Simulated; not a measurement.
Theory: DFT PBE, scalar-relativistic, plane waves, PAW. All cells share a 420 eV cutoff and Γ-centred k meshes spaced at most about 0.3 Å⁻¹ (about 0.25 or finer for metals, 2π included). No spin polarisation.

Each guess is relaxed in cell and atoms at zero pressure, on a coarse mesh first where it starts far from rest and then on a converged one. The steps can't lower the symmetry of the start, but it can rise. Energies are static (0 K, no zero-point motion).

Two unrelaxed guesses for Ga₂SeS₃:

A.

```yaml
crystal:
  lattice:
    - [4.19632, 0.00000, 0.00000]
    - [0.00000, 4.19632, 0.00000]
    - [0.00000, 0.00000, 8.94734]
  atoms:
    - { symbol: Ga, position: [0.50000, 0.50000, 0.74937] }
    - { symbol: Ga, position: [0.50000, 0.50000, 0.25063] }
    - { symbol: Se, position: [0.50000, 0.50000, 0.00000] }
    - { symbol: S, position: [0.50000, 0.00000, 0.50000] }
    - { symbol: S, position: [0.00000, 0.50000, 0.50000] }
    - { symbol: S, position: [0.00000, 0.00000, 0.50000] }
```

B.

```yaml
crystal:
  lattice:
    - [5.98937, 0.00000, 0.00000]
    - [-2.99469, 5.18695, 0.00000]
    - [0.00000, 0.00000, 4.23796]
  atoms:
    - { symbol: Ga, position: [0.33333, 0.66667, 0.00000] }
    - { symbol: Ga, position: [0.66667, 0.33333, 0.00000] }
    - { symbol: Se, position: [0.00000, 0.00000, 0.00000] }
    - { symbol: S, position: [0.50000, 0.00000, 0.50000] }
    - { symbol: S, position: [0.50000, 0.50000, 0.50000] }
    - { symbol: S, position: [0.00000, 0.50000, 0.50000] }
```

Question: Do they relax into the same structure? If not, which is lower?

Answer: No. A ends lower, by 96 meV/atom. A: P4/mmm at 26.3 Å³/atom → P4/mmm at 28.3 Å³/atom; B: P6/mmm at 21.9 Å³/atom → P6/mmm at 20.2 Å³/atom. The shortest distance is 2.36 Å (Ga–Se) in the end of A and 2.50 Å (Ga–S) in the end of B. The end of A holds S–S nets (shortest 2.36 Å); in the end of B the shortest S–S distance is 3.27 Å. End of A. Conventional cell: a = 4.726 Å, c = 7.610 Å. Around Ga lie 1 Se at 2.36 Å, 4 S at 2.77 Å and 1 Ga at 2.90 Å; Se has 2 Ga at 2.36 Å; S on a site of symmetry mmm is surrounded by 2 S at 2.36 Å and 4 Ga at 2.77 Å; 1 more site not described. End of B. Conventional cell: a = 6.536 Å, c = 3.276 Å. Around Ga lie 6 S at 2.50 Å; around Se lie 2 Se at 3.28 Å and 12 S at 3.66 Å; S is surrounded by 4 Ga at 2.50 Å, 6 S at 3.27–3.28 Å and 4 Se at 3.66 Å.

Ends held by symmetry can be saddle points. Neither end is the lowest form computed: that has space group P1 (No. 1) and lies 0.48 eV/atom below the better end. Even the lowest of the cells shown lies +0.09 eV/atom against the elements. Some candidate types were left out of the draw beforehand, so a known form may be missing.
